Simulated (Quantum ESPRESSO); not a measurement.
# Na6BI3 (Fm-3m) in Quantum ESPRESSO: band structure with vdW-DF

Aim: the band structure of Na6BI3 with vdW-DF.

All numbers are computed with Quantum ESPRESSO 7.5; they aren't measurements. Logs are shortened: lines on timing, memory, paths and dates and some standing lists are left out, and cuts for length are marked.

**1. The crystal as given**

It takes space group Fm-3m (No. 225, cubic). Conventional cell: a = 10.732 Å, b = 10.732 Å, c = 10.732 Å, α = 90.00°, β = 90.00°, γ = 90.00°. Na (site symmetry 4mm) has 1 B at 2.52 Å and 1 I at 2.84 Å as nearest neighbours. Around B (site symmetry m-3m) lie 6 Na at 2.52 Å. Around I (site symmetry -43m) lie 12 Na at 3.80 Å. I (site symmetry m-3m) is surrounded by 6 Na at 2.84 Å.

The cell was built by a generator and needn't be a form met in nature.

**2. Band structure, vdW-DF**

File pw.in:

```
&CONTROL
  calculation = 'scf'
  prefix = 'pwscf'
  outdir = './tmp'
  pseudo_dir = './pseudo'
  tprnfor = .true.
  tstress = .true.
  disk_io = 'low'
/
&SYSTEM
  ibrav = 0
  nat = 10
  ntyp = 3
  ecutwfc = 55
  ecutrho = 440
  nbnd = 51
  input_dft = 'vdw-df'
  occupations = 'smearing'
  smearing = 'fd'
  degauss = 0.00999582
/
&ELECTRONS
  conv_thr = 2d-09
  electron_maxstep = 120
  mixing_beta = 0.5
  mixing_mode = 'TF'
/
ATOMIC_SPECIES
Na    22.9898 na_pbe_v1.5.uspp.F.UPF
B     10.8100 b_pbe_v1.4.uspp.F.UPF
I    126.9045 I.pbe-n-kjpaw_psl.0.2.UPF
CELL_PARAMETERS angstrom
   0.0000000000    5.3659951500    5.3659951500
   5.3659951500    0.0000000000    5.3659951500
   5.3659951500    5.3659951500    0.0000000000
ATOMIC_POSITIONS crystal
Na     0.7650310000    0.2349690000    0.2349690000
Na     0.2349690000    0.2349690000    0.7650310000
Na     0.2349690000    0.7650310000    0.7650310000
Na     0.2349690000    0.7650310000    0.2349690000
Na     0.7650310000    0.2349690000    0.7650310000
Na     0.7650310000    0.7650310000    0.2349690000
B      0.0000000000    0.0000000000    0.0000000000
I      0.7500000000    0.7500000000    0.7500000000
I      0.2500000000    0.2500000000    0.2500000000
I      0.5000000000    0.5000000000    0.5000000000
K_POINTS automatic
4 4 4 0 0 0
```

File pp_density.in:

```
&INPUTPP
  prefix = 'pwscf'
  outdir = './tmp'
  filplot = 'density.dat'
  plot_num = 0
/
&PLOT
  nfile = 1
  filepp(1) = 'density.dat'
  iflag = 3
  output_format = 6
  fileout = 'density.cube'
/
```

File pp_potential.in:

```
&INPUTPP
  prefix = 'pwscf'
  outdir = './tmp'
  filplot = 'potential.dat'
  plot_num = 11
/
&PLOT
  nfile = 1
  filepp(1) = 'potential.dat'
  iflag = 3
  output_format = 6
  fileout = 'potential.cube'
/
```

File bands.in:

```
&CONTROL
  calculation = 'bands'
  prefix = 'pwscf'
  outdir = './tmp'
  pseudo_dir = './pseudo'
  disk_io = 'low'
  verbosity = 'high'
/
&SYSTEM
  ibrav = 0
  nat = 10
  ntyp = 3
  ecutwfc = 55
  ecutrho = 440
  nbnd = 51
  input_dft = 'vdw-df'
  occupations = 'smearing'
  smearing = 'fd'
  degauss = 0.00999582
/
&ELECTRONS
  conv_thr = 1d-08
  electron_maxstep = 120
  mixing_beta = 0.5
  mixing_mode = 'TF'
  diago_full_acc = .true.
/
ATOMIC_SPECIES
Na    22.9898 na_pbe_v1.5.uspp.F.UPF
B     10.8100 b_pbe_v1.4.uspp.F.UPF
I    126.9045 I.pbe-n-kjpaw_psl.0.2.UPF
CELL_PARAMETERS angstrom
   0.0000000000    5.3659951500    5.3659951500
   5.3659951500    0.0000000000    5.3659951500
   5.3659951500    5.3659951500    0.0000000000
ATOMIC_POSITIONS crystal
Na     0.7650310000    0.2349690000    0.2349690000
Na     0.2349690000    0.2349690000    0.7650310000
Na     0.2349690000    0.7650310000    0.7650310000
Na     0.2349690000    0.7650310000    0.2349690000
Na     0.7650310000    0.2349690000    0.7650310000
Na     0.7650310000    0.7650310000    0.2349690000
B      0.0000000000    0.0000000000    0.0000000000
I      0.7500000000    0.7500000000    0.7500000000
I      0.2500000000    0.2500000000    0.2500000000
I      0.5000000000    0.5000000000    0.5000000000
K_POINTS crystal
60
 0.0000000000  0.0000000000  0.0000000000 1
 0.0625000000  0.0000000000  0.0625000000 1
 0.1250000000  0.0000000000  0.1250000000 1
 0.1875000000  0.0000000000  0.1875000000 1
 0.2500000000  0.0000000000  0.2500000000 1
 0.3125000000  0.0000000000  0.3125000000 1
 0.3750000000  0.0000000000  0.3750000000 1
 0.4375000000  0.0000000000  0.4375000000 1
 0.5000000000  0.0000000000  0.5000000000 1
 0.5000000000  0.0625000000  0.5625000000 1
 0.5000000000  0.1250000000  0.6250000000 1
 0.5000000000  0.1875000000  0.6875000000 1
 0.5000000000  0.2500000000  0.7500000000 1
 0.4375000000  0.3125000000  0.7500000000 1
 0.3750000000  0.3750000000  0.7500000000 1
 0.3375000000  0.3375000000  0.6750000000 1
 0.3000000000  0.3000000000  0.6000000000 1
 0.2625000000  0.2625000000  0.5250000000 1
 0.2250000000  0.2250000000  0.4500000000 1
 0.1875000000  0.1875000000  0.3750000000 1
 0.1500000000  0.1500000000  0.3000000000 1
 0.1125000000  0.1125000000  0.2250000000 1
 0.0750000000  0.0750000000  0.1500000000 1
 0.0375000000  0.0375000000  0.0750000000 1
 0.0000000000  0.0000000000  0.0000000000 1
 0.0625000000  0.0625000000  0.0625000000 1
 0.1250000000  0.1250000000  0.1250000000 1
 0.1875000000  0.1875000000  0.1875000000 1
 0.2500000000  0.2500000000  0.2500000000 1
 0.3125000000  0.3125000000  0.3125000000 1
 0.3750000000  0.3750000000  0.3750000000 1
 0.4375000000  0.4375000000  0.4375000000 1
 0.5000000000  0.5000000000  0.5000000000 1
 0.5250000000  0.4500000000  0.5250000000 1
 0.5500000000  0.4000000000  0.5500000000 1
 0.5750000000  0.3500000000  0.5750000000 1
 0.6000000000  0.3000000000  0.6000000000 1
 0.6250000000  0.2500000000  0.6250000000 1
 0.5833333333  0.2500000000  0.6666666667 1
 0.5416666667  0.2500000000  0.7083333333 1
 0.5000000000  0.2500000000  0.7500000000 1
 0.5000000000  0.2857142857  0.7142857143 1
 0.5000000000  0.3214285714  0.6785714286 1
 0.5000000000  0.3571428571  0.6428571429 1
 0.5000000000  0.3928571429  0.6071428571 1
 0.5000000000  0.4285714286  0.5714285714 1
 0.5000000000  0.4642857143  0.5357142857 1
 0.5000000000  0.5000000000  0.5000000000 1
 0.4821428571  0.4821428571  0.5357142857 1
 0.4642857143  0.4642857143  0.5714285714 1
 0.4464285714  0.4464285714  0.6071428571 1
 0.4285714286  0.4285714286  0.6428571429 1
 0.4107142857  0.4107142857  0.6785714286 1
 0.3928571429  0.3928571429  0.7142857143 1
 0.3750000000  0.3750000000  0.7500000000 1
 0.6250000000  0.2500000000  0.6250000000 1
 0.5937500000  0.1875000000  0.5937500000 1
 0.5625000000  0.1250000000  0.5625000000 1
 0.5312500000  0.0625000000  0.5312500000 1
 0.5000000000  0.0000000000  0.5000000000 1
```

Potentials or basis: SSSP 1.3 efficiency PBE.

The run is started by

```bash
$ OMP_NUM_THREADS=1 pw.x -in pw.in > pw.out
$ OMP_NUM_THREADS=1 pp.x -in pp_density.in > pp_density.out
$ OMP_NUM_THREADS=1 pp.x -in pp_potential.in > pp_potential.out
$ OMP_NUM_THREADS=1 pw.x -in bands.in > bands.out
```

pw.out:

```text
This program is part of the open-source Quantum ESPRESSO suite
     for quantum simulation of materials; please cite
         "P. Giannozzi et al., J. Phys.:Condens. Matter 21 395502 (2009);
         "P. Giannozzi et al., J. Phys.:Condens. Matter 29 465901 (2017);
         "P. Giannozzi et al., J. Chem. Phys. 152 154105 (2020);
     in publications or presentations arising from this work. More details at

     IMPORTANT: XC functional enforced from input :
     Exchange-correlation= VDW-DF
                           (   1   4   4   0   1   0   0)
     Any further DFT definition will be discarded
     Please, verify this is what you really want

     Message from routine setup:
     using ibrav=0 with symmetry is DISCOURAGED, use correct ibrav instead

     G-vector sticks info
     --------------------
     sticks:   dense  smooth     PW     G-vecs:    dense   smooth      PW
     Sum        6217    3115    847               325147   115147   16457

     Using Slab Decomposition

     bravais-lattice index     =            0
     lattice parameter (alat)  =      14.3405  a.u.
     unit-cell volume          =    2085.3426 (a.u.)^3
     number of atoms/cell      =           10
     number of atomic types    =            3
     number of electrons       =        78.00
     number of Kohn-Sham states=           51
     kinetic-energy cutoff     =      55.0000  Ry
     charge density cutoff     =     440.0000  Ry
     scf convergence threshold =      2.0E-09
     mixing beta               =       0.5000
     number of iterations used =            8  TF        mixing
     Exchange-correlation= VDW-DF
                           (   1   4   4   0   1   0   0)

     celldm(1)=  14.340495  celldm(2)=   0.000000  celldm(3)=   0.000000
     celldm(4)=   0.000000  celldm(5)=   0.000000  celldm(6)=   0.000000

     crystal axes: (cart. coord. in units of alat)
               a(1) = (   0.000000   0.707107   0.707107 )
               a(2) = (   0.707107   0.000000   0.707107 )
               a(3) = (   0.707107   0.707107   0.000000 )

     reciprocal axes: (cart. coord. in units 2 pi/alat)
               b(1) = ( -0.707107  0.707107  0.707107 )
               b(2) = (  0.707107 -0.707107  0.707107 )
               b(3) = (  0.707107  0.707107 -0.707107 )

     PseudoPot. # 1 for Na read from file:
     na_pbe_v1.5.uspp.F.UPF
     Pseudo is Ultrasoft, Zval =  9.0
     Generated by new atomic code, or converted to UPF format
     Using radial grid of  819 points,  5 beta functions with:
                l(1) =   0
                l(2) =   0
                l(3) =   1
                l(4) =   1
                l(5) =   2
     Q(r) pseudized with  8 coefficients,  rinner =    1.250   1.250   1.250
                                                       1.250   1.250

     PseudoPot. # 2 for B  read from file:
     b_pbe_v1.4.uspp.F.UPF
     Pseudo is Ultrasoft + core correction, Zval =  3.0
     Generated by new atomic code, or converted to UPF format
     Using radial grid of  781 points,  4 beta functions with:
                l(1) =   0
                l(2) =   0
                l(3) =   1
                l(4) =   1
     Q(r) pseudized with  8 coefficients,  rinner =    1.100   1.100   1.100

     PseudoPot. # 3 for I  read from file:
     I.pbe-n-kjpaw_psl.0.2.UPF
     Pseudo is Projector augmented-wave + core cor, Zval =  7.0
[... 181 lines left out ...]
     ethr =  8.46E-12,  avg # of iterations =  3.8

     End of self-consistent calculation

          k = 0.0000 0.0000 0.0000 ( 14331 PWs)   bands (ev):

   -49.3569 -49.3554 -49.3554 -49.3554 -49.3547 -49.3547 -21.3071 -21.3071
   -21.3071 -21.3030 -21.3030 -21.3030 -21.2951 -21.2951 -21.2951 -21.2945
   -21.2872 -21.2872 -21.2872 -21.2577 -21.2577 -21.2577 -21.2478 -21.2478
   -11.0798  -9.4713  -9.4159  -1.3297  -1.3297  -1.3297  -1.2627   0.1287
     0.1287   0.1287   0.5905   0.5905   0.5905   3.8515   3.8515   3.8515
     4.4557   5.8302   5.8302   7.4829   7.4829   7.4829   7.9802   7.9802
     7.9802   8.9593   8.9593

          k = 0.1768 0.1768-0.1768 ( 14344 PWs)   bands (ev):

   -49.3567 -49.3556 -49.3554 -49.3554 -49.3548 -49.3548 -21.3065 -21.3060
   -21.3060 -21.3035 -21.3016 -21.3016 -21.2957 -21.2957 -21.2943 -21.2896
   -21.2883 -21.2883 -21.2880 -21.2628 -21.2568 -21.2568 -21.2495 -21.2495
   -11.0769  -9.4650  -9.4244  -1.4957  -1.3511  -1.3511  -1.1478   0.1903
     0.1903   0.2589   0.5194   0.5422   0.5422   3.6435   3.8497   3.8497
     5.2906   6.2873   6.2873   6.6863   7.2694   7.2694   7.4629   7.9886
     7.9886   8.3695   8.3695

          k =-0.3536-0.3536 0.3536 ( 14398 PWs)   bands (ev):

   -49.3566 -49.3557 -49.3553 -49.3553 -49.3549 -49.3549 -21.3057 -21.3045
   -21.3045 -21.3041 -21.3006 -21.3006 -21.2957 -21.2957 -21.2933 -21.2900
   -21.2900 -21.2890 -21.2806 -21.2722 -21.2550 -21.2550 -21.2522 -21.2522
   -11.0740  -9.4478  -9.4439  -1.6248  -1.3711  -1.3711  -1.0161   0.2295
     0.2563   0.2563   0.4898   0.4898   0.5298   3.7277   3.8595   3.8595
     6.2873   6.3756   6.6886   6.9871   6.9871   7.3716   7.3716   7.4279
     7.4279   7.5868   7.8895

          k = 0.3536 0.0000 0.0000 ( 14336 PWs)   bands (ev):

   -49.3567 -49.3554 -49.3554 -49.3554 -49.3549 -49.3547 -21.3072 -21.3051
   -21.3051 -21.3019 -21.3019 -21.3018 -21.2955 -21.2955 -21.2952 -21.2891
   -21.2891 -21.2885 -21.2872 -21.2603 -21.2584 -21.2584 -21.2526 -21.2478
   -11.0759  -9.4648  -9.4253  -1.4154  -1.3895  -1.3895  -1.2162   0.1915
     0.1915   0.3621   0.3847   0.6092   0.6092   3.4678   3.9443   3.9443
     5.5301   6.1461   6.3827   6.6305   6.8584   7.1750   7.1750   8.3479
     8.3479   8.8334   8.8345

          k =-0.1768-0.5303 0.5303 ( 14360 PWs)   bands (ev):

   -49.3566 -49.3556 -49.3554 -49.3554 -49.3549 -49.3548 -21.3063 -21.3040
   -21.3035 -21.3022 -21.3003 -21.3002 -21.2964 -21.2961 -21.2945 -21.2907
   -21.2903 -21.2882 -21.2808 -21.2683 -21.2578 -21.2576 -21.2542 -21.2494
   -11.0731  -9.4538  -9.4385  -1.5894  -1.4098  -1.3434  -1.1259   0.1003
     0.2796   0.3846   0.5301   0.5301   0.5710   3.6660   3.9364   3.9565
     5.9550   6.1686   6.3603   6.7374   7.0158   7.1655   7.3619   7.7422
     7.9816   8.2756   8.3302

          k = 0.0000-0.3536 0.3536 ( 14351 PWs)   bands (ev):

   -49.3566 -49.3556 -49.3554 -49.3553 -49.3549 -49.3548 -21.3054 -21.3050
   -21.3048 -21.3028 -21.3010 -21.2999 -21.2967 -21.2957 -21.2943 -21.2896
   -21.2894 -21.2889 -21.2831 -21.2673 -21.2591 -21.2550 -21.2521 -21.2505
   -11.0740  -9.4557  -9.4359  -1.5873  -1.3735  -1.3730  -1.0896   0.1412
     0.3356   0.4002   0.4073   0.4134   0.6228   3.7267   3.8643   3.9179
     5.7690   6.3347   6.4177   6.6841   7.0616   7.1505   7.7173   7.8004
     7.8823   8.0005   8.1404

          k =-0.7071 0.0000 0.0000 ( 14408 PWs)   bands (ev):

   -49.3565 -49.3555 -49.3554 -49.3554 -49.3551 -49.3547 -21.3072 -21.3022
   -21.3022 -21.3005 -21.3005 -21.3002 -21.2963 -21.2963 -21.2953 -21.2918
   -21.2918 -21.2872 -21.2804 -21.2621 -21.2608 -21.2591 -21.2591 -21.2478
   -11.0722  -9.4581  -9.4348  -1.4463  -1.4463  -1.3893  -1.2881   0.1789
     0.2993   0.2993   0.5714   0.5714   0.6380   3.5896   4.0572   4.0572
     5.5171   5.8876   6.8629   6.8833   6.9366   7.0252   7.0252   7.3472
     8.7027   8.8531   8.8533

          k =-0.7071 0.3536 0.0000 ( 14368 PWs)   bands (ev):

   -49.3565 -49.3555 -49.3555 -49.3555 -49.3549 -49.3548 -21.3052 -21.3052
   -21.3022 -21.3006 -21.3001 -21.3001 -21.2966 -21.2960 -21.2960 -21.2918
   -21.2891 -21.2891 -21.2779 -21.2687 -21.2599 -21.2599 -21.2520 -21.2506
   -11.0721  -9.4465  -9.4465  -1.6270  -1.3651  -1.3651  -1.1314  -0.0373
     0.4183   0.4183   0.4347   0.5986   0.6098   3.8062   3.8062   4.0019
     6.1006   6.1006   6.2006   6.5691   7.1887   7.6036   7.6036   7.7315
     7.7509   7.7509   8.2638

     the Fermi energy is     3.9538 ev

!    total energy              =   -1731.14089228 Ry
     estimated scf accuracy    <          1.3E-09 Ry
     smearing contrib. (-TS)   =      -0.03382162 Ry
     internal energy E=F+TS    =   -1731.10707065 Ry

     The total energy is F=E-TS. E is the sum of the following terms:
     one-electron contribution =    -524.17892943 Ry
     hartree contribution      =     280.21381077 Ry
     xc contribution           =    -218.41667872 Ry
     ewald contribution        =    -295.35329396 Ry
     one-center paw contrib.   =    -973.37197931 Ry

     convergence has been achieved in  14 iterations

     Forces acting on atoms (cartesian axes, Ry/au):

     atom    1 type  1   force =    -0.01999806    0.00000000   -0.00000000
     atom    2 type  1   force =    -0.00000000    0.00000000   -0.01999806
     atom    3 type  1   force =     0.01999806   -0.00000000    0.00000000
     atom    4 type  1   force =     0.00000000   -0.01999806   -0.00000000
     atom    5 type  1   force =    -0.00000000    0.01999806    0.00000000
     atom    6 type  1   force =     0.00000000   -0.00000000    0.01999806
     atom    7 type  2   force =    -0.00000000   -0.00000000    0.00000000
     atom    8 type  3   force =     0.00000000   -0.00000000    0.00000000
     atom    9 type  3   force =    -0.00000000    0.00000000   -0.00000000
     atom   10 type  3   force =     0.00000000   -0.00000000    0.00000000

     Total force =     0.048985     Total SCF correction =     0.000040

     Computing stress (Cartesian axis) and pressure

          total   stress  (Ry/bohr**3)                   (kbar)     P=       28.43
   0.00019328   0.00000000   0.00000000           28.43        0.00        0.00
   0.00000000   0.00019328  -0.00000000            0.00       28.43       -0.00
   0.00000000  -0.00000000   0.00019328            0.00       -0.00       28.43

=------------------------------------------------------------------------------=
   JOB DONE.
=------------------------------------------------------------------------------=
```

It took 20 min on 1 thread of Intel Xeon Platinum 8488C (Sapphire Rapids), shared host; peak memory 0.91 GiB.

What came out:

```yaml
Free_energy: -23553.3717 eV
Pressure: 2.8 GPa
Largest_force: 0.514 eV/Å
Band_gap_on_the_k_mesh: none (metal or under the smearing width)
```

Forces on the atoms (eV/Å):
```
Na  -0.514  0.000  0.000
Na   0.000  0.000 -0.514
Na   0.514  0.000  0.000
Na   0.000 -0.514  0.000
Na   0.000  0.514  0.000
Na   0.000  0.000  0.514
B    0.000  0.000  0.000
I    0.000  0.000  0.000
I    0.000  0.000  0.000
I    0.000  0.000  0.000
```

Levels at the corners of the path, in eV from the Fermi level:
```
point  band 36  band 37  band 38  band 39  band 40  band 41  band 42  band 43  band 44  band 45
    Γ    -3.36    -3.36    -0.10    -0.10    -0.10     0.50     1.88     1.88     3.53     3.53
    X    -3.38    -3.32    -0.36     0.10     0.10     1.56     1.93     2.91     2.93     2.98
    W    -3.36    -3.34    -0.15    -0.15     0.05     2.15     2.15     2.25     2.62     3.23
    K    -3.40    -3.33    -0.24    -0.02     0.03     1.79     2.18     2.61     2.85     2.92
    Γ    -3.36    -3.36    -0.10    -0.10    -0.10     0.50     1.88     1.88     3.53     3.53
    L    -3.46    -3.42    -0.23    -0.09    -0.09     2.33     2.42     2.73     3.03     3.03
    U    -3.40    -3.33    -0.24    -0.02     0.03     1.79     2.18     2.61     2.85     2.92
    W    -3.36    -3.34    -0.15    -0.15     0.05     2.15     2.15     2.25     2.62     3.23
    L    -3.46    -3.42    -0.23    -0.09    -0.09     2.33     2.42     2.73     3.03     3.03
    K    -3.40    -3.33    -0.24    -0.02     0.03     1.79     2.18     2.61     2.85     2.92
    U    -3.40    -3.33    -0.24    -0.02     0.03     1.79     2.18     2.61     2.85     2.92
    X    -3.38    -3.32    -0.36     0.10     0.10     1.56     1.93     2.91     2.93     2.98
```

Caveat: the potentials were made for another functional, which shifts forces and pressure; spin-orbit coupling is left out, which moves the levels of the heavy elements.

**3. For comparison**

An earlier run on the cell as given: functional PBE; potentials or basis SSSP 1.3 efficiency PBE; cutoff 748 eV; density cutoff 5987 eV; k mesh 5 × 5 × 5; occupations fermi-dirac, width 0.05 eV; no spin polarisation.

- Pressure: 2.2 GPa
- Largest force: 0.466 eV/Å
- Band gap on the k mesh: none (metal or under the smearing width)
